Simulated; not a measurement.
All numbers below come from an electronic-structure code, DFT PBE, scalar-relativistic, plane waves, PAW. All cells share a 420 eV cutoff and Γ-centred k meshes spaced at most about 0.3 Å⁻¹ (about 0.25 or finer for metals, 2π included). Collinear spin in cells that started with moments and kept them past the coarse steps, no spin elsewhere.

These are static total energies at zero pressure.

Compare these two cells of HfVS₃, each relaxed at this level.

A. (site moments Hf 0.5; V 1.1 μB)

```
CELL_PARAMETERS angstrom
4.52961 0.00000 0.00000
0.00000 4.52961 0.00000
0.00000 0.00000 4.52961
ATOMIC_POSITIONS crystal
Hf 0.00000 0.00000 0.00000
V 0.50000 0.50000 0.50000
S 0.00000 0.50000 0.50000
S 0.50000 0.00000 0.50000
S 0.50000 0.50000 0.00000
```

B. (site moments V 3.2; S -0.1 (×3) μB)

```
CELL_PARAMETERS angstrom
4.90436 0.00000 0.00000
0.00000 4.90436 0.00000
0.00000 0.00000 4.90436
ATOMIC_POSITIONS crystal
Hf 0.50000 0.50000 0.50000
V 0.00000 0.00000 0.00000
S 0.50000 0.50000 0.00000
S 0.00000 0.50000 0.50000
S 0.50000 0.00000 0.50000
```

Question: Which placement of the atoms is lower in energy, and by how much?

Answer: B is lower, by 58 meV/atom. The two share one framework of sites and differ in which element sits where. A has the cubic perovskite type, space group Pm-3m (No. 221), 18.6 Å³/atom and no gap on its mesh; B has the cubic perovskite type, space group Pm-3m (No. 221), 23.6 Å³/atom and no gap. Counting S atoms around Hf and V (those within 1.25 times the shortest such distance or 1.15 times the sum of covalent radii; the shortest distance is added where it is long for a bond), A has Hf 12, V 6 and B has Hf 6, V 12 from 3.5 Å. The lower one is the more open, so pressure narrows the difference. In A, Hf is surrounded by 12 S at 3.20 Å; V is surrounded by 6 S at 2.26 Å; S has 2 V at 2.26 Å, 4 Hf at 3.20 Å and 8 S at 3.20 Å. In B, Hf is surrounded by 6 S at 2.45 Å; around V lie 12 S at 3.47 Å; S has 2 Hf at 2.45 Å, 4 V at 3.47 Å and 8 S at 3.47 Å. Both come from invented guesses. A third cell relaxed alike, in P4/mmm, lies 0.48 eV/atom below the lower of the two.

Spin–orbit coupling, which can matter for Hf, is left out. No Hubbard U is applied to the 3d shell of V. The magnetic state reached may not be the lowest. Cells relaxed within their symmetry can be saddle points.

Time and hardware: 3 of the runs behind this (PBE cell relaxation; inputs of 5 atoms) took 49 s to 2.4 min of wall time each, on one thread of Intel Xeon Platinum 8488C (Sapphire Rapids). Launch command: `dft run input.yaml --threads 1 --pin off --max-ram 2560MiB --backend cpu --events-out ev --progress --plain --runs-dir out`. The hosts were shared, so the times are rough. The program was a development build.
